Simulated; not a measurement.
## Competing defect configurations in rocksalt PbTe, charge +2

Calculated with an electronic-structure code (density functional theory, PAW, plane waves); no spin–orbit coupling unless a column names it. Supercell Te32Pb33, charge +2, a = 12.880 Å, b = 12.880 Å, c = 12.880 Å, α = 90.00°, β = 90.00°, γ = 90.00°, the single k point (¼, ¼, ¼) without its symmetry partners. All starts hold the same atoms, so total energies compare directly. Each was relaxed with PBEsol in a fixed cell.

Starts (places in fractions of the cell):
- start 1: Pb started in the widest void at (0.375, 0.375, 0.375)
- start 2: an added Pb started as a split pair with a Te atom at (0.250, 0.500, 0.500)
- start 3: an added Pb started as a split pair with a Pb atom at (0.500, 0.500, 0.500)

Question: Which start is likely to end lowest, and by about how much?

Answer: All starts ended in one structure, by their energies and neighbours.

| start | PBEsol energy above the lowest (eV) | moment (μB; PBEsol) | nearest atoms at the end (Å) |
| --- | --- | --- | --- |
| start 1 | 0.00 | 0 (no spin) | Te 3.02, Te 3.03, Te 3.03, Te 3.06 |
| start 2 | 0.00 | 0 (no spin) | Te 3.02, Te 3.02, Te 3.02, Te 3.05 |
| start 3 | 0.00 | 0 (no spin) | Te 3.02, Te 3.02, Te 3.02, Pb 3.20 |

In start 2, start 3 an atom moved over 1.2 Å, so the end is another structure than the start's name says.

Nearest atoms count from the first placed atom, else from the first vacant site. Each end is a point of small forces, not tested as a minimum, and a lower structure may exist that no start reached.

Run times: 3 timed runs behind this (inputs of 65 atoms) took 6.9 to 19 s of wall time each, on one NVIDIA GB200 or H100 GPU, with 8 to 11 threads of AMD EPYC 7R13 or Arm Neoverse V2. Of these: PBEsol relaxation, 6.9 s on one NVIDIA GB200 GPU, with 8 threads. Launch command of the longest: `dft run in.yaml --threads 11 --pin off --max-ram 102600MiB --runs-dir r --events-out ev --progress --plain --backend cuda --devices 0, --max-vram 75GiB`. The hosts were shared, and the program was a development build.
